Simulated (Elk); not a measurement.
## A metal with nuclear charge 56.44 (Ba–La)

Fractional nuclear charges stand for the mean of neighbouring elements (the virtual-crystal approximation); no such atom exists.

Elk 11.2.3 (with local patches), all-electron APW+lo, PBE, scalar-relativistic bands, R·Kmax = 7.5, lmax = 8, energies extrapolated to zero smearing, Fermi–Dirac smearing of 0.054 eV, spheres of 2.60 bohr, meshes bcc 12×12×12, fcc 12×12×12, hcp 11×11×6; all structures at 48.83 Å³/atom, hcp at c/a = 1.62. For eight real non-magnetic metals such differences agreed with a second LAPW code within 2 meV/atom on the same meshes, but the meshes themselves leave up to 10 meV/atom. N(EF) comes from the interpolated density of states. The volume was set, not relaxed.

```csv
structure,"E − E(bcc, no spin) (meV/atom)","N(EF), interpolated DOS (states/eV/atom)"
bcc,0.0,?
fcc,-25.2,?
hcp,-23.0,1.76
```

Task: What belongs in the row "bcc", column "N(EF), interpolated DOS (states/eV/atom)"?

Result: 1.89.

Task: Give the missing entry: row "fcc", column "N(EF), interpolated DOS (states/eV/atom)".

Result: 1.67.

Time and hardware: 3 timed runs behind this needed 23 to 64 s of wall time each, on one thread of Arm Neoverse N1. Launch command: `OMP_NUM_THREADS=1 elk`. The hosts were shared, so the times are rough.
